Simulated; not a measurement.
**Energy, volume and coordination in GaSe5**

Method: DFT PBE, scalar-relativistic, plane waves, PAW. Settings: cutoff 420 eV, Γ-centred meshes spaced at most about 0.3 Å⁻¹, and about 0.25 Å⁻¹ or finer for metals (2π included), Gaussian smearing. No spin polarisation.

These are static total energies at zero pressure. Rows are sorted by volume; energies count from the lowest form computed. Coordination counts Se atoms around Ga (those within 1.25 times the shortest such distance or 1.15 times the sum of covalent radii, 1.27 where that leaves under three; the shortest distance is added where it exceeds 1.18 times the sum of covalent radii).

```csv
row,form,source,atoms,coordination,V (Å³/atom),gap on mesh (eV),ΔE (meV/atom)
1,P-62m,invented,6,Ga 6,22.2,0,?
2,P-6m2,invented,6,Ga 6,22.5,0,0
3,F-43m,invented,6,Ga 16 from 3.4 Å,22.6,0,403
4,P6/mmm,invented,6,Ga 18 from 4.0 Å,26.9,0,180
5,P6/mmm,invented,6,Ga 2,41.2,0,356
```

The cell of row 1:

```
Ga Se
1.0
     6.42783    0.00000    0.00000
    -3.21391    5.56666    0.00000
     0.00000    0.00000    3.72493
Ga Se
1 5
Cartesian
  0.0000 0.0000 1.8625
  4.3321 0.0000 0.0000
  -2.1660 3.7517 0.0000
  1.0479 1.8150 0.0000
  0.0000 3.7111 1.8625
  3.2139 1.8556 1.8625
```

Question: How far above the lowest form does the open row lie?

Answer: 65 meV/atom, which puts it above row 2 and below row 4. Counting Se atoms around Ga, row 1 and the lowest form (row 2) both have Ga 6.

An observed structure of this formula, if there is one, may be missing.

Weakly bound directions are ill-defined at this level, which has no dispersion term (P-6m2, P6/mmm at 41.2 Å³/atom), and this can change margins and order among such cells. In P-6m2, P-62m, P6/mmm at 26.9 Å³/atom, P6/mmm at 41.2 Å³/atom, F-43m an odd number of electrons in the primitive cell allows no gap without spin; a larger cell or a magnetic state could open one. Even the lowest of the cells shown lies +0.14 eV/atom against the elements. Cells relaxed within their symmetry can be saddle points. Some types were kept out of the candidates beforehand, so the set may lack a known form.

The two forms with six Se around Ga lie lowest, but density alone doesn't explain this: F-43m is almost as compact, yet it is the highest at 403 meV/atom. Its nearest Ga-Se contacts, at 3.4 Å, are far too long for normal bonds, so it forgoes the polar covalent bonding that stabilises gallium selenides. Ga-Se contacts don't fix the whole order either, since the P6/mmm form with Ga 18 lies below the one with Ga 2.

In P-62m, Ga sits in a trigonal prism, and the shortest Se-Se contacts are well beyond a single bond. Selenium-rich compounds normally place their excess Se in chains or polyselenide groups with short two-centre bonds, and the lack of these probably contributes to this cell's high energy. Gallium selenides are known to form exothermically, so the positive energy against the elements most likely reflects these small, symmetric cells rather than weak Ga-Se affinity. A mixture of Ga2Se3 and elemental Se should lie lower still, so the ranking doesn't support any of these cells as a ground state.
